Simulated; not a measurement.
6 guesses for PtF2 and where they end

Computed with an electronic-structure code, DFT PBE, scalar-relativistic, plane waves, PAW. Settings: cutoff 420 eV, Γ-centred meshes spaced at most about 0.3 Å⁻¹, and about 0.25 Å⁻¹ or finer for metals (2π included), Gaussian smearing. Collinear spin in cells that started with moments and kept them past the coarse steps, no spin elsewhere.

Each guess was relaxed in cell and atoms at zero pressure, within the symmetry of its start. All energies are static (0 K, no zero-point motion). Coordination counts F atoms around Pt (those within 1.25 times the shortest such distance or 1.15 times the sum of covalent radii; a plus sign parts nearer from farther groups; the shortest distance is added where it is long for a bond; a slash parts the counts of unlike sites).

| guess | made from | start group | V start (Å³/atom) | end group | V end (Å³/atom) | coordination at the end | gap on mesh (eV) | largest moment (μB) | E over the lowest end (meV/atom) |
| --- | --- | --- | --- | --- | --- | --- | --- | --- | --- |
| 1 | SiO2 type | Fd-3m | 17.5 | Fd-3m (beta-cristobalite) | 38.5 | Pt 4 | 0 | - | 305 |
| 2 | Yb2Sn type | P6_3/mmc | 15.4 | P6_3/mmc | 12.9 | Pt 3+6 | 0 | 1.2 | 505 |
| 3 | random cell | F-43m | 16.0 | F-43m | 19.9 | Pt 4/12 from 3.3 Å | 0.06 | - | 820 |
| 4 | random cell | Fd-3m | 12.8 | ? | ? | ? | ? | ? | ? |
| 5 | PdF2 type | P4_2/mnm | 14.1 | P4_2/mnm (rutile) | 14.7 | Pt 2+4 | 0 | - | 0 |
| 6 | SmH2 type | Fm-3m | 11.8 | Fm-3m (fluorite) | 13.8 | Pt 8 from 2.4 Å | 0 | 1.4 | 226 |

Guess 4 as it starts:

```
CELL_PARAMETERS angstrom
0.00000 3.37330 3.37330
3.37330 0.00000 3.37330
3.37330 3.37330 0.00000
ATOMIC_POSITIONS crystal
Pt 0.00000 0.00000 0.00000
Pt 0.25000 0.25000 0.25000
F 0.62500 0.62500 0.62500
F 0.62500 0.62500 0.12500
F 0.62500 0.12500 0.62500
F 0.12500 0.62500 0.62500
```

Question: Predict the end of this guess and its energy over the lowest end.

Answer: It ends in space group Fd-3m (No. 227), with a = 6.537 Å, 11.6 Å³/atom and no gap, with moments up to 1.2 μB. It lies 1.00 eV/atom over the lowest end, above guess 3 and so the highest of the set. Counting F atoms around Pt, this end has Pt 12 from 2.7 Å and the lowest (guess 5) has Pt 2+4.

Space group Fd-3m:1 (No. 227). a = 6.537 Å, b = 6.537 Å, c = 6.537 Å, α = 90.00°, β = 90.00°, γ = 90.00°
```tsv
atom	site	symmetry	x	y	z
Pt	8b	-43m	0.0000	0.0000	0.5000
F	16c	.-3m	0.1250	0.1250	0.1250
```

Energies over the elements count from the elements' standard structures at the same level (F₂ as a molecule), with no fitted energy shifts.

Question: Is the lowest end bound against the elements?

Answer: Yes: its formation energy is −0.61 eV/atom. Whether it is stable depends on the other phases of the system, which aren't compared here.

No dispersion correction is applied, so the spacing and binding between layers, chains or molecules are poorly described (P6_3/mmc), and this can change margins and order among such cells. Spin–orbit coupling, which can matter for Pt, is left out. Another magnetic order may lie lower. Cells relaxed within their symmetry can be saddle points. A lower structure may well exist outside this small set. Some structure types and database cells were kept out of the candidates from the start, so a known form may be missing.

Timing: 6 of the runs behind this (PBE cell relaxation; inputs of 3 to 6 atoms) needed 28 s to 3.5 min of wall time each (median 81 s), on one thread of Arm Neoverse V1. Launch command: `dft run input.yaml --threads 1 --pin off --max-ram 2560MiB --backend cpu --events-out ev --progress --plain --runs-dir out`. The hosts were shared with other jobs. The program was a development build.
